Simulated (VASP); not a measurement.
# SnCl₂: screened Coulomb integrals of an active space by constrained RPA

SnCl₂, molecule in box, 3 atoms in the cell. PBE, constrained RPA for the effective Coulomb interaction; PAW potentials Cl_GW, Sn_d_GW (PBE set).

Target states: HOMO-1 to LUMO+1; Empty bands asked for: 150; Cutoff of the response function (eV): 100.

## Input

INCAR.step1:
```
SYSTEM = SnCl2
ENCUT = 350
PREC = Accurate
ISMEAR = -1
SIGMA = 0.02
LASPH = .True.
EDIFF = 1E-7
GGA = PE
ALGO = Normal
NELM = 150
LWAVE = .True.
LCHARG = .False.
```

INCAR.step2, as INCAR.step1 but for:
```
- ALGO = Normal
- NELM = 150
+ ALGO = Exact
+ NELM = 1
+ NBANDS = 164
+ LOPTICS = .True.
```

INCAR.step3:
```
SYSTEM = SnCl2
ENCUT = 350
PREC = Accurate
ISMEAR = -1
SIGMA = 0.02
LASPH = .TRUE.
GGA = PE
ALGO = CRPA
NBANDS = 164
ENCUTGW = 100
PRECFOCK = Fast
LOCALIZED_BASIS = BLOCH
LWAVE = .FALSE.
LCHARG = .FALSE.
NCRPA_BANDS = 13 14 15 16
NTARGET_STATES = 13 14 15 16
```

KPOINTS:
```
k-points
0
Gamma
  1 1 1
```

POSCAR:
```
SnCl2
1.0
    7.4500000000      0.0000000000      0.0000000000
    0.0000000000      8.5300000000      0.0000000000
    0.0000000000      0.0000000000      6.6500000000
Cl Sn
2 1
Direct
    0.6309463100      0.6773270800      0.5863609000
    0.4265973200      0.3226729200      0.4136391000
    0.3690536900      0.5950527600      0.4160451100
```

Commands (each step's output is kept before the next begins):
```
cat potpaw_PBE.64/Cl_GW/POTCAR potpaw_PBE.64/Sn_d_GW/POTCAR > POTCAR
cp INCAR.step1 INCAR
mpirun -np 4 vasp_std > vasp.out
cp INCAR.step2 INCAR
mpirun -np 4 vasp_std > vasp.out
cp INCAR.step3 INCAR
mpirun -np 4 vasp_std > vasp.out
```

## Result

- Screened Coulomb integral, mean over all pairs of target states (eV): 5.59
- Bare Coulomb integral, mean over all pairs (eV): 7.38
- Screened exchange between different states, mean (eV): 0.28
- Bare exchange between different states, mean (eV): 0.46

Target levels:

| Band | Energy (eV) | Occupation |
|---|---|---|
| 13 | -5.97 | 1.00 |
| 14 | -5.56 | 1.00 |
| 15 | -2.32 | 0.00 |
| 16 | -0.02 | 0.00 |

Screened density-density integrals (eV):

| Band | 13 | 14 | 15 | 16 |
|---|---|---|---|---|
| 13 | 6.62 | 5.61 | 5.07 | 5.06 |
| 14 | 5.61 | 6.03 | 5.59 | 5.52 |
| 15 | 5.07 | 5.59 | 6.41 | 5.47 |
| 16 | 5.06 | 5.52 | 5.47 | 5.73 |

Screened exchange integrals (eV):

| Band | 13 | 14 | 15 | 16 |
|---|---|---|---|---|
| 13 | 6.62 | 0.38 | 0.04 | 0.11 |
| 14 | 0.38 | 6.03 | 0.32 | 0.55 |
| 15 | 0.04 | 0.32 | 6.41 | 0.27 |
| 16 | 0.11 | 0.55 | 0.27 | 5.73 |

Bare density-density integrals (eV):

| Band | 13 | 14 | 15 | 16 |
|---|---|---|---|---|
| 13 | 9.71 | 7.66 | 6.24 | 6.38 |
| 14 | 7.66 | 8.09 | 7.24 | 7.23 |
| 15 | 6.24 | 7.24 | 8.62 | 7.28 |
| 16 | 6.38 | 7.23 | 7.28 | 7.57 |

Limits: the molecule sits in a small periodic box, whose images bear on all the integrals, and no larger one was tried.

VASP 6.6.1 took 393 s on 4 cores (Intel Xeon 6975P-C (Granite Rapids)), a shared host.
